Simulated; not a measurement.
## Equation of state of aluminium, omega (AlB2-type)

Theory: DFT, PBEsol, plane waves (420 eV) with PAW, scalar-relativistic. (PAW data from PBE, frozen cores regenerated.)

The cell is scaled uniformly from the relaxed one, with fractional coordinates and shape fixed. Energies are extrapolated to zero smearing, pressures are those at the given smearing. Magnetic state: spin not included.

| V (Å³/atom) | E − E₀ (meV/atom) | P (GPa) |
| --- | --- | --- |
| 14.820 | 66.6 | 12.10 |
| 15.494 | 26.9 | 7.14 |
| 16.168 | 5.9 | 3.16 |
| 16.841 | 0.0 | -0.06 |
| 17.515 | 6.2 | -2.64 |
| 18.188 | 22.2 | -4.71 |
| 18.862 | 45.9 | -6.38 |

Fit a third-order Birch-Murnaghan equation.

V₀ = 16.81 Å³/atom, B₀ = 72 GPa, B₀′ = 4.5.

Timing: 7 timed runs behind this (PBEsol equation of state; inputs of 3 atoms) took 1.4 to 1.6 s of wall time each (median 1.5 s), on 2 threads (processor not recorded). The program was a development build.
